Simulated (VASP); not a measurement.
# MgO, deformation potentials: which settings are enough?

MgO, Fm-3m (no. 225), 2 atoms in the cell. PBE, deformation potentials by finite strains; PAW potentials Mg, O (PBE set). VASP 6.6.1.

Wanted: gap deformation potential per relative change of volume within 0.05 eV; valence deformation potential b within 0.03 eV.

Strains: hydrostatic, tetragonal.

The series start from Step (strain, or relative change of volume): 0.01; Cutoff ENCUT (eV): 520; Mesh of the SCF: 9x9x9; SCF threshold EDIFF (eV): 1e-8; PREC: Accurate. Each series keeps the choices made before it, and each single choice may use up half of a tolerance. Times cover all steps of a run.

## Step (strain, or relative change of volume)

| Step (strain, or relative change of volume) | Gap deformation potential per relative change of volume (eV) | Valence deformation potential b (eV) | Time (s) |
|---|---|---|---|
| 0.04 | -9.436 | 0.745 | 174 |
| 0.02 | -9.432 | 0.750 | 174 |
| 0.01 | -9.435 | 0.752 | 174 |
| 0.005 (reference) | -9.430 | 0.757 | 174 |

Chosen: 0.04, the loosest value from which every tighter one stays within half of the tolerance.

## Cutoff ENCUT (eV)

| Cutoff ENCUT (eV) | Gap deformation potential per relative change of volume (eV) | Valence deformation potential b (eV) | Time (s) |
|---|---|---|---|
| 280 | -10.809 | 1.401 | 160 |
| 340 | -9.309 | 0.618 | 163 |
| 400 | -9.514 | 0.803 | 166 |
| 520 | -9.436 | 0.745 | 174 |
| 640 (reference) | -9.438 | 0.745 | 183 |

Chosen: 520.

## Mesh of the SCF

| Mesh of the SCF | Gap deformation potential per relative change of volume (eV) | Valence deformation potential b (eV) | Time (s) |
|---|---|---|---|
| 3x3x3 | -9.461 | 0.742 | 154 |
| 5x5x5 | -9.437 | 0.745 | 157 |
| 6x6x6 | -9.436 | 0.745 | 161 |
| 9x9x9 | -9.436 | 0.745 | 174 |
| 12x12x12 (reference) | -9.435 | 0.745 | 198 |

Chosen: 5x5x5.

## SCF threshold EDIFF (eV)

| SCF threshold EDIFF (eV) | Gap deformation potential per relative change of volume (eV) | Valence deformation potential b (eV) | Time (s) |
|---|---|---|---|
| 0.0001 | -9.441 | 0.745 | 154 |
| 1e-5 | -9.440 | 0.745 | 155 |
| 1e-6 | -9.437 | 0.745 | 155 |
| 1e-8 (reference) | -9.437 | 0.745 | 157 |

Chosen: 0.0001.

## PREC

| PREC | Gap deformation potential per relative change of volume (eV) | Valence deformation potential b (eV) | Time (s) |
|---|---|---|---|
| Accurate | -9.441 | 0.745 | 154 |
| Normal | -9.440 | 0.745 | 152 |

Chosen: Accurate; no other choice that stays within half of the tolerance saves 30 % of the time.

## All choices together

| Input | Gap deformation potential per relative change of volume (eV) | Valence deformation potential b (eV) | Time (s) |
|---|---|---|---|
| default ENCUT, PREC, EDIFF and LASPH (naive) | -9.445 | 0.803 | 154 |
| chosen settings | -9.441 | 0.745 | 154 |
| reference settings throughout | -9.450 | 0.757 | 224 |

The tolerance is met.

## The input

INCAR.step1:
```
SYSTEM = MgO
PREC = Accurate ; ENCUT = 520
EDIFF = 1E-8 ; LREAL = .False.
LASPH = .True. ; LWAVE = .False.
LCHARG = .False. ; ALGO = Normal
NELM = 100 ; ISMEAR = 0
SIGMA = 0.01 ; EFERMI = MIDGAP
GGA = PE ; IBRION = 2
ISIF = 3 ; NSW = 60
EDIFFG = -0.001
```

INCAR.step2, as INCAR.step1 but for:
```
- IBRION = 2
- ISIF = 3
- NSW = 60
- EDIFFG = -0.001
+ ISYM = 0
+ NBANDS = 12
```

INCAR.step3, as INCAR.step2 but for:
```
- EDIFF = 1E-8
- ISYM = 0
+ EDIFF = 1E-4
+ ICORELEVEL = 1
```

KPOINTS.step1:
```
k-points
0
Gamma
  12 12 12
```

KPOINTS.step2:
```
k-points
0
Gamma
  14 14 14
```

KPOINTS.step3:
```
Automatic mesh
0
Gamma
  5 5 5
  0 0 0
```

KPOINTS_OPT:
```
Gamma, valence top, conduction bottom
3
Reciprocal
 0.0000000000  0.0000000000  0.0000000000 1
 0.0000000000  0.0000000000  0.0000000000 1
 0.0000000000  0.0000000000  0.0000000000 1
```

POSCAR.step1:
```
MgO
1.0
    0.0000000000      2.0970013927      2.0970013927
    2.0970013927      0.0000000000      2.0970013927
    2.0970013927      2.0970013927      0.0000000000
Mg O
1 1
Direct
    0.0000000000      0.0000000000      0.0000000000
    0.5000000000      0.5000000000      0.5000000000
```

POSCAR.step2:
```
Mg O
 1.0000000000000000
     0.0000000000000000    2.1233369991146125    2.1233369991146125
     2.1233369991146125    0.0000000000000000    2.1233369991146125
     2.1233369991146125    2.1233369991146125    0.0000000000000000
 Mg  O
   1   1
Direct
  0.0000000000000000  0.0000000000000000 -0.0000000000000000
  0.5000000000000000  0.5000000000000000  0.5000000000000000
```

POSCAR.step3:
```
Mg O
 1.0000000000000000
     0.0000000000000000    2.0952137441325447    2.0952137441325447
     2.0952137441325447    0.0000000000000000    2.0952137441325447
     2.0952137441325447    2.0952137441325447    0.0000000000000000
 Mg  O
   1   1
Direct
  0.0000000000000000  0.0000000000000000 -0.0000000000000000
  0.5000000000000000  0.5000000000000000  0.5000000000000000
```

POSCAR.step4:
```
Mg O
 1.0000000000000000
     0.0000000000000000    2.1518377418222170    2.1518377418222170
     2.1518377418222170    0.0000000000000000    2.1518377418222170
     2.1518377418222170    2.1518377418222170    0.0000000000000000
 Mg  O
   1   1
Direct
  0.0000000000000000  0.0000000000000000 -0.0000000000000000
  0.5000000000000000  0.5000000000000000  0.5000000000000000
```

POSCAR.step5:
```
Mg O
 1.0000000000000000
     0.0000000000000000    2.1516481591028076    2.0667146791382227
     2.1516481591028076    0.0000000000000000    2.0667146791382227
     2.1516481591028076    2.1516481591028076    0.0000000000000000
 Mg  O
   1   1
Direct
  0.0000000000000000  0.0000000000000000 -0.0000000000000000
  0.5000000000000000  0.5000000000000000  0.5000000000000000
```

POSCAR.step6:
```
Mg O
 1.0000000000000000
     0.0000000000000000    2.0950258391264178    2.1799593190910023
     2.0950258391264178    0.0000000000000000    2.1799593190910023
     2.0950258391264178    2.0950258391264178    0.0000000000000000
 Mg  O
   1   1
Direct
  0.0000000000000000 -0.0000000000000000  0.0000000000000000
  0.5000000000000000  0.5000000000000000  0.5000000000000000
```

Commands (each step's output is kept before the next begins):
```
cat potpaw_PBE.64/Mg/POTCAR potpaw_PBE.64/O/POTCAR > POTCAR
cp INCAR.step1 INCAR
cp KPOINTS.step1 KPOINTS
cp POSCAR.step1 POSCAR
mpirun -np 2 vasp_std > vasp.out
cp CONTCAR POSCAR
cp INCAR.step2 INCAR
cp KPOINTS.step2 KPOINTS
cp POSCAR.step2 POSCAR
mpirun -np 2 vasp_std > vasp.out
cp INCAR.step3 INCAR
cp KPOINTS.step3 KPOINTS
cp POSCAR.step3 POSCAR
mpirun -np 2 vasp_std > vasp.out
cp POSCAR.step4 POSCAR
mpirun -np 2 vasp_std > vasp.out
cp POSCAR.step5 POSCAR
mpirun -np 2 vasp_std > vasp.out
cp POSCAR.step6 POSCAR
mpirun -np 2 vasp_std > vasp.out
```

Limits: Shifts of single edges take the deepest core levels as the reference, which a strain moves a little too.

The chosen input took VASP 6.6.1 154 s on 2 cores (AMD EPYC 7R13 (Zen 3)), a shared host.

## An input that fails: strain step below the numerical noise

It runs to its end, but against the unchanged starting input it is off by 1.935 eV in the gap deformation potential per relative change of volume, 0.915 eV in the valence deformation potential b.

Step (strain; for the hydrostatic kind the relative change of volume): 0.01 becomes 2e-5.

Changes against the starting input:
```
(POSCAR.step3)
-     0.0000000000000000    2.1162709923381220    2.1162709923381220
-     2.1162709923381220    0.0000000000000000    2.1162709923381220
-     2.1162709923381220    2.1162709923381220    0.0000000000000000
+     0.0000000000000000    2.1233228435818035    2.1233228435818035
+     2.1233228435818035    0.0000000000000000    2.1233228435818035
+     2.1233228435818035    2.1233228435818035    0.0000000000000000
(POSCAR.step4)
-     0.0000000000000000    2.1304265985462711    2.1304265985462711
-     2.1304265985462711    0.0000000000000000    2.1304265985462711
-     2.1304265985462711    2.1304265985462711    0.0000000000000000
+     0.0000000000000000    2.1233511547417918    2.1233511547417918
+     2.1233511547417918    0.0000000000000000    2.1233511547417918
+     2.1233511547417918    2.1233511547417918    0.0000000000000000
(POSCAR.step5)
-     0.0000000000000000    2.1304147891116614    2.1091814191205152
-     2.1304147891116614    0.0000000000000000    2.1091814191205152
-     2.1304147891116614    2.1304147891116614    0.0000000000000000
+     0.0000000000000000    2.1233511546946069    2.1233086879546241
+     2.1233511546946069    0.0000000000000000    2.1233086879546241
+     2.1233511546946069    2.1233511546946069    0.0000000000000000
(POSCAR.step6)
-     0.0000000000000000    2.1162592091175640    2.1374925791087098
-     2.1162592091175640    0.0000000000000000    2.1374925791087098
-     2.1162592091175640    2.1162592091175640    0.0000000000000000
+     0.0000000000000000    2.1233228435346181    2.1233653102746008
+     2.1233228435346181    0.0000000000000000    2.1233653102746008
+     2.1233228435346181    2.1233228435346181    0.0000000000000000
```
